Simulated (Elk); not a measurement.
The nuclei carry fractional charges, and the cell as many electrons: an alchemical model of alloying.

Elk 11.2.3 (with local patches), all-electron APW+lo, PBE, scalar-relativistic bands, R·Kmax = 7.5, lmax = 8, energies extrapolated to zero smearing, Fermi–Dirac smearing of 0.082 eV, spheres of 2.31 bohr, meshes bcc 18×18×18, fcc 18×18×18, hcp 17×17×9; all structures at 13.09 Å³/atom, hcp at c/a = 1.62. For eight real non-magnetic metals such differences agreed with a second LAPW code within 2 meV/atom on the same meshes, but the meshes themselves leave up to 10 meV/atom. N(EF) comes from the interpolated density of states. The volume was set, not relaxed.

```tsv
structure	E − E(bcc, no spin) (meV/atom)	N(EF), interpolated DOS (states/eV/atom)
bcc	0.0	2.01
fcc	-546.6	1.02
hcp	-559.9	1.08
```

Question: Which nuclear charge gives this table?

Answer: Z = 44.56, between Ru and Rh. Neighbours weren't tried against these numbers.

Run times: 3 timed runs behind this needed 33 to 88 s of wall time each, on one thread of Arm Neoverse N1. Launch command: `OMP_NUM_THREADS=1 elk`. The hosts were shared, so the times are rough.
